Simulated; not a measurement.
The elements of this relaxed trial crystal are hidden behind letters.

```
lattice vectors (Å)
   3.8890   -2.1603    0.0000
   3.8890    2.1603    0.0000
  -0.2674    0.0000   10.6592
fractional positions
X 0.9895 0.9895 0.5043
Z 0.3105 0.3105 0.1635
Z 0.6438 0.6438 0.8446
Q 0.6860 0.6860 0.3149
Q 0.3520 0.3520 0.6770
Q 0.0191 0.0191 0.9957
```

All numbers below come from DFT PBE, scalar-relativistic, plane waves, PAW. Cutoff 420 eV, Γ-centred 10×10×4 mesh (6-atom cell), Gaussian smearing of 0.02 eV, no spin polarisation.

```
Space group                                : Cm (No. 8)
Conventional cell                          : a = 7.778 Å, b = 4.321 Å, c = 10.663 Å, β = 91.4°
Volume per atom                            : 29.85 Å³
Density                                    : 6.00 g/cm³
Energy over the elements                   : −0.149 eV/atom
Gap on the 10×10×4 mesh of the 6-atom cell : 0.50 eV
```

Energies are uncorrected and count from the elements' standard states at the same level.

Question: X is a p-block element of period 5, Z is a p-block element of period 4 and Q is a p-block element of period 5. Which elements are they?

Answer: X = Sn, Z = Ge, Q = Te, so the formula is SnGe2Te3. Density times volume gives a mean mass of 6.00 × 29.85/1.6605 = 107.9 u per atom, and this set has 107.8 u. Around Sn lie 3 Te at 3.05–3.07 Å and 3 Te at 3.33–3.35 Å; Ge on its first site is surrounded by 3 Te at 2.85–2.88 Å and 3 Te at 3.26–3.30 Å; Te on its first site has 2 Ge at 2.88 Å, 1 Sn at 3.07 Å, 1 Ge at 3.30 Å and 2 Sn at 3.35 Å; 3 more sites not described. Other sets within the hints have nearly the same mass, so mass alone doesn't settle it; this one was computed.

These runs have no spin–orbit coupling, which can matter for Te. Kohn–Sham gaps at this level usually fall short of measured ones. The missing spin–orbit coupling can work the other way here. This cell was reached by moving the atoms of another relaxed cell at random and relaxing again, last within the group found; it had no such test of its own.

Wall time of the runs with 6 atoms in the input, where recorded: PBE single point, 2.6 s; PBE cell relaxation, 1.8 min. They ran on 4 threads of Intel Xeon Platinum 8488C (Sapphire Rapids). Launch command: `dft run input.yaml --threads 4 --pin off --max-ram 8192MiB --backend cpu --events-out ev --progress --plain --runs-dir out`. This isn't a like-for-like benchmark. The hosts were shared, so the times are rough. The program was a development build.
